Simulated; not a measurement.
In5Sb2As3: balancing the decomposition

All numbers below come from DFT PBE, scalar-relativistic, plane waves, PAW. Settings: cutoff 420 eV, Γ-centred meshes spaced at most about 0.3 Å⁻¹, and about 0.25 Å⁻¹ or finer for metals (2π included), Gaussian smearing. No spin polarisation.

The zero of energy is the elements' standard structures at the same level; no fitted shifts are applied.

Temperature and zero-point effects are left out. Spin–orbit coupling, which can matter for Sb, is left out. The reference form of As is held partly by dispersion forces, which this level lacks.

A trial structure of In5Sb2As3 (reached from: As/Sb ordered on a cell of InSb; relaxed: space group Pm (No. 6), a = 6.528 Å, b = 5.508 Å, c = 7.321 Å, β = 90.9°) has a formation energy of 0.098 eV/atom. It holds As–As pairs (shortest 2.52 Å). At its composition the lowest mixture among the elements and 9 reference phases computed alike (others may be missing) consists of these:

```csv
phase,source,ΔE_f (eV/atom)
InAs (F-43m),COD,-0.244
InSb (F-43m),COD,-0.128
```

Question: Write the balanced decomposition and find its energy per atom, per formula unit and per mole of formula units.

Answer: Balancing In, Sb and As gives In5Sb2As3 → 3 InAs + 2 InSb. The left side holds 10 atoms, and the products take 6/10 (InAs) and 4/10 (InSb) of them. The mixture therefore lies at 6/10 × (-0.244) + 4/10 × (-0.128) = -0.198 eV/atom. The reaction energy is -0.198 − (0.098) = -0.296 eV/atom. Times 10 atoms that is -2.960 eV per In5Sb2As3, and times 96.485 it is -286 kJ per mole of In5Sb2As3. Decomposition is downhill, so the trial structure is unstable against this mixture.
